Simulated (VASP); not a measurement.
# InP, mode Grüneisen parameters at the zone centre: which settings are enough?

InP, F-43m (no. 216), 2 atoms in the cell. PBEsol, mode Grueneisen parameters; PAW potentials In_d, P (PBE set). VASP 6.6.1.

Wanted: mode Grüneisen parameters within 0.05.

Geometry: relaxed with this functional.

The series start from Plane-wave cutoff (eV): 330; k mesh: 6x6x6; SCF threshold (eV): 1e-7; Precision mode: Accurate. Each series keeps the choices made before it, and each single choice may use up half of a tolerance. Times cover all steps of a run.

## Plane-wave cutoff (eV)

| Plane-wave cutoff (eV) | Mode Grüneisen parameters, largest deviation |
|---|---|
| 260 | 0.025 |
| 290 | 0.013 |
| 330 | 0.020 |
| 380 | 0.017 |
| 460 (reference) | 0.000 |

Chosen: 260, the loosest value from which every tighter one stays within half of the tolerance.

## k mesh

| k mesh | Mode Grüneisen parameters, largest deviation | Time (s) |
|---|---|---|
| 4x4x4 | 0.007 | 22 |
| 6x6x6 | 0.001 | 35 |
| 8x8x8 | 0.001 | 48 |
| 10x10x10 (reference) | 0.000 | 73 |

Chosen: 4x4x4.

## SCF threshold (eV)

| SCF threshold (eV) | Mode Grüneisen parameters, largest deviation | Time (s) |
|---|---|---|
| 1e-6 | 0.000 | 20 |
| 1e-7 | 0.002 | 22 |
| 1e-8 (reference) | 0.000 | 27 |

Chosen: 1e-6.

## Precision mode

| Precision mode | Mode Grüneisen parameters, largest deviation | Time (s) |
|---|---|---|
| Accurate | 0.000 | 20 |
| Normal | 0.053 | 14 |
| Single | 0.225 | 16 |

Chosen: Accurate; no other choice that stays within half of the tolerance saves 30 % of the time.

## All choices together

| Input | Mode Grüneisen parameters, largest deviation |
|---|---|
| program defaults, k mesh 4x4x4 (naive) | 0.157 |
| chosen settings | 0.022 |
| reference settings throughout | 0.000 |

The tolerance is met.

Values of the reference run: Mode Grüneisen parameters: 1.327, 1.327, 1.327.

## The input

INCAR:
```
PREC     = Accurate       # precision mode
ENCUT    = 260            # plane-wave cutoff, eV
EDIFF    = 1E-6           # SCF threshold, eV
ISMEAR   = 0              # smearing method
SIGMA    = 0.02           # smearing width, eV
LREAL    = False          # projectors in reciprocal space
LASPH    = True           # aspherical terms in the spheres
ALGO     = Normal         # electronic algorithm
NELM     = 120            # most SCF steps
LWAVE    = False          # write WAVECAR
LCHARG   = False          # write CHGCAR
GGA      = PS             # functional
KPAR     = 2            
IBRION   = 6              # ionic algorithm
NFREE    = 2            
POTIM    = 0.015          # step
NSW      = 1              # ionic steps
ISIF     = 2              # what is computed and relaxed
```

KPOINTS:
```
Automatic mesh
0
Gamma
  4 4 4
  0 0 0
```

POSCAR.step1:
```
InP
 1.0000000000000000
     0.0000000000000000    2.9296142297906278    2.9296142297906278
     2.9296142297906278    0.0000000000000000    2.9296142297906278
     2.9296142297906278    2.9296142297906278    0.0000000000000000
 In  P
   1   1
Direct
  0.0000000000000000  0.0000000000000000 -0.0000000000000000
  0.7500000000000000  0.7500000000000000  0.7500000000000000
```

POSCAR.step2:
```
InP
 1.0000000000000000
     0.0000000000000000    2.9394452237046198    2.9394452237046198
     2.9394452237046198    0.0000000000000000    2.9394452237046198
     2.9394452237046198    2.9394452237046198    0.0000000000000000
 In  P
   1   1
Direct
  0.0000000000000000  0.0000000000000000 -0.0000000000000000
  0.7500000000000000  0.7500000000000000  0.7500000000000000
```

POSCAR.step3:
```
InP
 1.0000000000000000
     0.0000000000000000    2.9492108941942061    2.9492108941942061
     2.9492108941942061    0.0000000000000000    2.9492108941942061
     2.9492108941942061    2.9492108941942061    0.0000000000000000
 In  P
   1   1
Direct
  0.0000000000000000  0.0000000000000000 -0.0000000000000000
  0.7500000000000000  0.7500000000000000  0.7500000000000000
```

Commands (each step's output is kept before the next begins):
```
cat potpaw_PBE.64/In_d/POTCAR potpaw_PBE.64/P/POTCAR > POTCAR
cp POSCAR.step1 POSCAR
mpirun -np 2 vasp_std > vasp.out
rm WAVECAR CHG
cp POSCAR.step2 POSCAR
mpirun -np 2 vasp_std > vasp.out
rm WAVECAR CHG
cp POSCAR.step3 POSCAR
mpirun -np 2 vasp_std > vasp.out
```

Limits: the long-range field of polar modes isn't in these frequencies, so the longitudinal modes come out as transverse ones; the cell was relaxed beforehand at a higher cutoff and on a dense mesh; whether these settings would do for relaxing it wasn't tried.

The chosen input took VASP 6.6.1 20 s on 2 cores (Intel Xeon Platinum 8488C (Sapphire Rapids)), a shared host.
